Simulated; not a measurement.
Relaxing TlBi2

Computed with an electronic-structure code, DFT PBE, scalar-relativistic, plane waves, PAW. Cutoff 420 eV, Γ-centred k mesh, Gaussian smearing, no spin polarisation in the final step.

The start puts TlBi2 on the tetragonal zirconia structure type (P4_2/nmc, No. 137), with Tl in place of Zr, Bi in place of O, at a guessed volume.

```
CELL_PARAMETERS angstrom
5.16345 0.00000 0.00000
0.00000 5.16345 0.00000
0.00000 0.00000 7.43338
ATOMIC_POSITIONS crystal
Tl 0.00000 0.00000 0.00000
Tl 0.50000 0.50000 0.50000
Bi 0.00000 0.50000 0.20300
Bi 0.00000 0.50000 0.70300
Bi 0.50000 0.00000 0.29700
Bi 0.50000 0.00000 0.79700
```

Cell and atoms relax at zero pressure; the relaxation can't lower the symmetry of the start. After a coarse first stage the cell is made exact in the group found at 0.06 Å.

Energies over the elements count from the elements' standard structures at the same level, with no empirical corrections.

(1) Which crystal results?

(2) What are its volume, energy, density and gap?

Answers

(1) It ends in I4/mmm (No. 139). Conventional cell: a = 5.627 Å, c = 6.833 Å. Tl is coordinated by 8 Bi at 3.29 Å; Bi is coordinated by 4 Tl at 3.29 Å, 2 Bi at 3.42 Å and 4 Bi at 3.98 Å.

```
Tl Bi
1.0
    -2.81336    2.81336    3.41649
     2.81336   -2.81336    3.41649
     2.81336    2.81336   -3.41649
Tl Bi
1 2
Direct
  0.00000 0.00000 0.00000
  0.75000 0.25000 0.50000
  0.25000 0.75000 0.50000
```

(2) The volume per atom is 36.06 Å³, the density is 9.55 g/cm³ and the energy over the elements is 0.25 eV/atom. The gap on the 12×12×12 mesh is 0 eV (a metal).

The final run used a 12×12×12 mesh on its 3-atom cell and 0.10 eV smearing. For metals, differences of a few meV/atom aren't resolved. Spin–orbit coupling is left out. Symmetry constrained the relaxation, so the result can be a saddle point.

Cost: 3 runs of about 2.6 core-minutes in all, on Arm Neoverse V2 (shared hosts).